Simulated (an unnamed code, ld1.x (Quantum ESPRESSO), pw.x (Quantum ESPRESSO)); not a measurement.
## From atom to crystal: TM potential for radium (Ra)

- Element: Ra
- Generator: ld1.x (Quantum ESPRESSO) 7.5
- Type: norm-conserving Troullier–Martins (Kleinman–Bylander form)
- Functional: PBE
- Relativity: scalar-relativistic
- Frozen core: [Rn]
- Valence charge: 2
- Reference configuration: 6d0 7s1.5 7p0.5
- Partial waves: 7p (bound): rc 4.02 bohr; 6d (bound, empty): rc 4.02 bohr; 7s (bound): rc 3.16 bohr
- Local potential: the s channel
- Core correction: none

Crystal test: bcc Ra in pw.x 7.5, no spin, 9³ k-points, Fermi–Dirac smearing 0.01 Ry, cutoffs 35/140 Ry. The reference is all-electron LAPW (unnamed code) with the same functional, mesh and smearing; V0 and B0 come from Birch–Murnaghan fits to the pressures at five volumes. Errors are pseudo minus all-electron; Δ is the rms difference of the E(V) curves that follow from these fits, minima aligned, over ±6 % about the mean V0. Mesh and smearing are coarse, so the numbers serve the comparison and aren't converged zero-temperature values; the lattice is a test structure that the element need not adopt.

All-electron: a0 = 5.221 Å (V0 = 71.15 Å³/atom), B0 = 7.5 GPa.

Q: How far does the potential miss the all-electron equation of state?

A: mean pressure error (GPa): -0.42; a0 (Å): 5.127; a0 error (%): -1.79; B0 error (%): -15.4; Δ (meV/atom): 5.9. This is a poor potential for the solid. The logarithmic derivative shows an extra or strongly shifted pseudo pole above the reference energy (s near 1.26 Ry).

```tsv
V (Å³/atom)	P all-electron (GPa)	P pseudo (GPa)
64.820	0.81	0.26
66.526	0.56	0.08
68.232	0.34	-0.08
69.938	0.13	-0.23
71.644	-0.05	-0.36
```

Q: At the middle volume, how do free energy and pressure move when the wave cutoff is lowered (ecutrho kept at four times it)?

A:

```
cutoff (Ry)  shift of F (meV/atom)  shift of P (GPa)
         16                   +4.7             -0.00
         21                   +2.5             -0.01
         28                   +0.5             +0.00
```

The run at the middle volume (35 k-points, 7 iterations) took about 3.3 s on one core of a shared host (Neoverse-V2, 96 threads, 742 GiB, load 58).
